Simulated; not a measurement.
input.yaml

```yaml
crystal:
  lattice:
    - [0.0, 5.9095304351, 5.9095304351]
    - [5.9095304351, 0.0, 5.9095304351]
    - [5.9095304351, 5.9095304351, 0.0]
  atoms:
    - { symbol: Cs, position: [0.125, 0.125, 0.125] }
    - { symbol: Cs, position: [0.875, 0.875, 0.875] }
hamiltonian:
  xc: revpbe
  pseudopotentials:
    kind: paw
    paw:
      Cs: "pseudopotentials/Cs.paw"
basis:
  ecutwfc: 420
  fft_grid_basis: typed
kpoints:
  mp_grid: { grid: [8, 8, 8], shift: [0, 0, 0] }
magnetization:
  spin_polarized: false
scf:
  occupations: { method: fermi_dirac, width: 0.1 }
```

Output

```
Engine: dft, x86_64-unknown-linux-gnu
Pseudopotentials: kind: paw
Pseudopotential: Cs, paw, valence charge 9, recommended cutoff 420 eV (normal) 
Functional definition: revPBE
  parameter kappa = 1.245
  parameter beta = 0.06672455060314922
  exchange = pbe_x(kappa = kappa, mu = beta*pi^2/3)
  correlation = pbe_c(beta = beta)
Crystal: 2 atoms, lattice volume = 412.752 Å³
Basis set: ecut = 420 eV, 7991 PW (Γ)
Bands: 13, of which v1, the nominal top of the filled ones, is band 9 counted from 1 (8 counted from 0)
Symmetry: 48 space group operations
Space group: Fd-3m (ITA 227), of the structure as read, at distance tolerance 7.4e-5 Å
k-points: 29 of 512
Non-local potential: Cs, projectors of the file, l = 0: 3, l = 1: 2, l = 2: 2, l = 3: 2
PAW form: soft (Blöchl's): semilocal exchange-correlation on the pseudo side does not see the compensation charge
PAW frozen core: Cs, regenerated for the run's functional, and the local potential with it (the file was generated under x = pbe(κ = 0.804, μ = 0.2195149727645171), c = pbe(β = 0.06672455060314922))
PAW one-centre angular grid: Cs, 194 points (default); XC on 64 Gauss nodes
Initial density: superposition of atomic densities (neutral atoms: chi_scale 0, normalization atom), corrected by the library's trained network
Initial wavefunctions: pseudopotential atomic-orbital guess
Functional: x = revpbe(κ = 1.245, μ = 0.2195149727645171), c = pbe(β = 0.06672455060314922)
SCF iter   1: F=—  HF=-11354.845456 eV  |F-HF|=—  |Δ(HF+E_count)|=         —  Δρ=5.62e-4  dr2=3.86e-3  ethr=1.77e-3  ⟨swp⟩=6.4  Hψ=2506  notcnv=0
SCF iter   2: F=—  HF=-11354.850281 eV  |F-HF|=—  |Δ(HF+E_count)|=   4.82e-3  Δρ=3.47e-4  dr2=2.36e-3  ethr=2.14e-5  ⟨swp⟩=3.0  Hψ=935  notcnv=0
SCF iter   3: F=—  HF=-11354.854770 eV  |F-HF|=—  |Δ(HF+E_count)|=   4.49e-3  Δρ=1.93e-4  dr2=1.18e-3  ethr=1.31e-5  ⟨swp⟩=2.1  Hψ=479  notcnv=0
SCF iter   4: F=—  HF=-11354.855732 eV  |F-HF|=—  |Δ(HF+E_count)|=   9.63e-4  Δρ=1.41e-4  dr2=4.72e-4  ethr=6.58e-6  ⟨swp⟩=3.0  Hψ=660  notcnv=0
SCF iter   5: F=—  HF=-11354.856615 eV  |F-HF|=—  |Δ(HF+E_count)|=   8.82e-4  Δρ=1.41e-4  dr2=2.27e-4  ethr=2.62e-6  ⟨swp⟩=3.0  Hψ=705  notcnv=0
SCF iter   6: F=—  HF=-11354.856661 eV  |F-HF|=—  |Δ(HF+E_count)|=   4.63e-5  Δρ=5.59e-5  dr2=2.24e-5  ethr=1.26e-6  ⟨swp⟩=2.8  Hψ=622  notcnv=0
SCF iter   7: F=—  HF=-11354.856720 eV  |F-HF|=—  |Δ(HF+E_count)|=   5.90e-5  Δρ=1.14e-5  dr2=2.28e-6  ethr=1.24e-7  ⟨swp⟩=2.1  Hψ=655  notcnv=0
SCF iter   8: F=-11354.856721 eV  HF=-11354.856721 eV  |F-HF|=1.06e-8  |Δ(HF+E_count)|=   7.76e-7  Δρ=1.56e-6  dr2=4.91e-8  ethr=5.56e-10  ⟨swp⟩=1.8  Hψ=1254  notcnv=0
SCF 1 converged in 8 iterations: F = -11354.856721 eV  dr2 = 4.91e-8
SCF converged after 8 iterations
Free energy (F): -11354.856721 eV
Harris-Foulkes:  -11354.856721 eV  (|F-HF|=1.06e-8)
Internal energy: -11354.788360 eV  (E = F + TS)
E sigma→0 (E₀):  -11354.822540 eV
Entropy (-TS):   -0.068361 eV (-34.181 meV/atom)
Fermi energy:    0.494142 eV
--- Per-component energies (eV) ---
  E_band       = -223.888973
  E_kinetic    = 280.771147
  E_local      = -1067.490019  (includes V_loc(G=0)·N_el)
  E_nonlocal   = 59.741412
  E_hartree    = 395.911578
  E_xc         = -345.777514
  E_vxc        = -247.927370  (∫ρ·V_xc dr)
  E_paw        = -10146.271773  (= ΣΔE_a)
  E_vpaw       = -40.802259  (= ΣTr[D̂ρ^β])
  E_aug_tail   = -0.000003  (compensation charges beyond the density's cutoff)
  E_ewald      = -531.599475
  E_core_change = -0.073714  (= ΣΔE_core)
  E_smearing   = -0.068361  (= −TS)
  E_closure    = 0.000000  (closes the sum)
  Σ components = -11354.856721   (vs F -11354.856721, Δ=0.00e0)
```

Time and hardware: the run behind this (2 atoms in its input) took 2.1 s of wall time on 2 threads (processor not recorded). The program was a development build.
